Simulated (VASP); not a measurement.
# Settings for La: density of states

La, P6_3/mmc (no. 194), 2 atoms in the cell. RevPBE; PAW potentials La (PBE set). VASP 6.6.1.

Wanted: density of states by 0.5 eV bins within 8 %; centre of the states within 12 eV below the valence top within 0.03 eV; states at the Fermi level within 8 %.

What the run is for: density of states.

Caution: the series after EDIFF ran at its loose choice, so their scatter is partly unfinished convergence.

Centre of the states within 12 eV below the valence top: counted from the Fermi level.

POSCAR:
```
La
1.0
    3.7500000000      0.0000000000      0.0000000000
   -1.8750000000      3.2475952642      0.0000000000
    0.0000000000      0.0000000000      6.0700000000
La
2
Direct
    0.6666666667      0.3333333333      0.7500000000
    0.3333333333      0.6666666667      0.2500000000
```

The series start from Plane-wave cutoff (eV): 250; k-point mesh: 11 × 11 × 6; Energy points (NEDOS): 2001; Occupations for the DOS: ISMEAR=-5; Electronic threshold (eV): 1e-6; Precision mode (PREC): Accurate. Each series keeps the choices made before it, and each single choice may use up half of a tolerance. Times cover all steps of a run.

## Plane-wave cutoff (eV)

| Plane-wave cutoff (eV) | Density of states by 0.5 eV bins, largest deviation against the largest value | Centre of the states within 12 eV below the valence top (eV) | States at the Fermi level (states/eV/atom) | Time (s) |
|---|---|---|---|---|
| 180 | 3.5 % | -0.939 | 1.889 | 17 |
| 220 | 0.58 % | -0.931 | 1.884 | 30 |
| 250 | 1.2 % | -0.929 | 1.883 | 45 |
| 290 | 0.25 % | -0.929 | 1.883 | 35 |
| 350 | 0.51 % | -0.929 | 1.883 | 46 |
| 440 (reference) | 0 % | -0.930 | 1.883 | 85 |

Chosen: 180, the loosest value from which every tighter one stays within half of the tolerance.

## k-point mesh

| k-point mesh | Density of states by 0.5 eV bins, largest deviation against the largest value | Centre of the states within 12 eV below the valence top (eV) | States at the Fermi level (states/eV/atom) |
|---|---|---|---|
| 5 × 5 × 3 | 2.1 % | -0.956 | 1.954 |
| 6 × 6 × 3 | 6.8 % | -1.014 | 1.573 |
| 7 × 7 × 4 | 4.4 % | -0.888 | 3.2 |
| 9 × 9 × 5 | 4.1 % | -0.991 | 2.371 |
| 11 × 11 × 6 | 3.9 % | -0.939 | 1.889 |
| 13 × 13 × 7 | 3.9 % | -0.952 | 1.659 |
| 17 × 17 × 9 | 1.4 % | -0.939 | 2.039 |
| 20 × 20 × 11 | 1.7 % | -0.938 | 1.925 |
| 25 × 25 × 13 (reference) | 0 % | -0.936 | 2.031 |

Chosen: 25 × 25 × 13; the next looser run is off by more than half of the tolerance, so convergence isn't shown beyond this value.

## Energy points (NEDOS)

| Energy points (NEDOS) | Density of states by 0.5 eV bins, largest deviation against the largest value | Centre of the states within 12 eV below the valence top (eV) | States at the Fermi level (states/eV/atom) | Time (s) |
|---|---|---|---|---|
| 301 | 73 % | -0.952 | 2.111 | 67 |
| 501 | 42 % | -0.932 | 2.141 | 60 |
| 1001 | 15 % | -0.935 | 2.082 | 85 |
| 2001 | 2.6 % | -0.936 | 2.031 | 65 |
| 4001 (reference) | 0 % | -0.933 | 2.042 | 93 |

Chosen: 2001.

## Occupations for the DOS

| Occupations for the DOS | Density of states by 0.5 eV bins, largest deviation against the largest value | Centre of the states within 12 eV below the valence top (eV) | States at the Fermi level (states/eV/atom) | Time (s) |
|---|---|---|---|---|
| ISMEAR=-5 | 0 % | -0.936 | 2.031 | 65 |
| ISMEAR=-4 | 0 % | -0.936 | 2.031 | 91 |
| ISMEAR=0 SIGMA=0.05 | 4.8 % | -0.927 | 2.078 | 82 |
| ISMEAR=0 SIGMA=0.1 | 7.6 % | -0.926 | 1.997 | 75 |
| ISMEAR=-15 SIGMA=0.025 | 0.33 % | -0.934 | 2.031 | 69 |
| ISMEAR=1 SIGMA=0.1 | 4.6 % | -0.927 | 2.053 | 78 |

Chosen: ISMEAR=-5; no other choice that stays within half of the tolerance saves 30 % of the time.

## Electronic threshold (eV)

| Electronic threshold (eV) | Density of states by 0.5 eV bins, largest deviation against the largest value | Centre of the states within 12 eV below the valence top (eV) | States at the Fermi level (states/eV/atom) | Time (s) |
|---|---|---|---|---|
| 0.001 | 2.3 % | -0.936 | 2.037 | 44 |
| 0.0001 | 1.1 % | -0.936 | 2.036 | 48 |
| 1e-5 | 0.72 % | -0.936 | 2.033 | 55 |
| 1e-6 (reference) | 0 % | -0.936 | 2.031 | 65 |

Chosen: 0.001.

## Precision mode (PREC)

| Precision mode (PREC) | Density of states by 0.5 eV bins, largest deviation against the largest value | Centre of the states within 12 eV below the valence top (eV) | States at the Fermi level (states/eV/atom) | Time (s) |
|---|---|---|---|---|
| Normal | 2 % | -0.936 | 2.04 | 34 |
| Accurate (reference) | 0 % | -0.936 | 2.037 | 44 |

Chosen: Normal.

## All choices together

| Input | Density of states by 0.5 eV bins, largest deviation against the largest value | Centre of the states within 12 eV below the valence top (eV) | States at the Fermi level (states/eV/atom) | Time (s) |
|---|---|---|---|---|
| the program's defaults in the DOS step but for cutoff and precision (naive) | 99 % | -0.977 | 2.584 | 26 |
| chosen settings | 4.9 % | -0.936 | 2.04 | 34 |
| reference settings throughout | 0 % | -0.924 | 2.055 | 416 |

The chosen settings stay within the tolerance of the reference run, but the reference itself isn't shown to be converged in: k-point mesh.

## The input

INCAR.step1:
```
SYSTEM = La
ALGO     = Normal         ! electronic algorithm
EDIFF    = 0.001          ! SCF threshold, eV
ENCUT    = 180            ! plane-wave cutoff, eV
GGA      = RE             ! functional
GGA_COMPAT= .False.      
ISMEAR   = 1              ! smearing method
LASPH    = .True.         ! aspherical terms in the spheres
LCHARG   = .True.         ! write CHGCAR
LMAXMIX  = 6              ! l up to which the mixer works
LREAL    = .False.        ! projectors in reciprocal space
LWAVE    = .False.        ! write WAVECAR
NBANDS   = 27             ! bands
NELM     = 200            ! most SCF steps
PREC     = Normal         ! precision mode
SIGMA    = 0.1            ! smearing width, eV
```

INCAR.step2, as INCAR.step1 but for:
```
- ISMEAR = 1
- LCHARG = .True.
- SIGMA = 0.1
+ EMAX = 16.0308
+ EMIN = -8.9692
+ ICHARG = 11
+ ISMEAR = -5
+ LCHARG = .False.
+ LORBIT = 11
+ NEDOS = 2001
```

KPOINTS.step1:
```
k-points
0
Gamma
  9 9 5
```

KPOINTS.step2:
```
Automatic mesh
0
Gamma
  25 25 13
  0 0 0
```

Commands (each step's output is kept before the next begins):
```
cat potpaw_PBE.64/La/POTCAR > POTCAR
cp INCAR.step1 INCAR
cp KPOINTS.step1 KPOINTS
mpirun -np 1 vasp_std > vasp.out
cp INCAR.step2 INCAR
cp KPOINTS.step2 KPOINTS
mpirun -np 1 vasp_std > vasp.out
```

The chosen input took VASP 6.6.1 34 s on 1 core (Intel Xeon 6975P-C (Granite Rapids)), a shared host.

## An input that fails: broadening that wipes out the structure

It runs to its end, but against the unchanged starting input it is off by 24 % in the density of states by 0.5 eV bins, 0.029 eV in the centre of the states within 12 eV below the valence top, 5.4 % in the states at the Fermi level.

Changes against the starting input:
```
(step 2)
- ISMEAR = -5
- NELM = 200
+ ISMEAR = 0
+ NELM = 96
+ SIGMA = 0.5
```
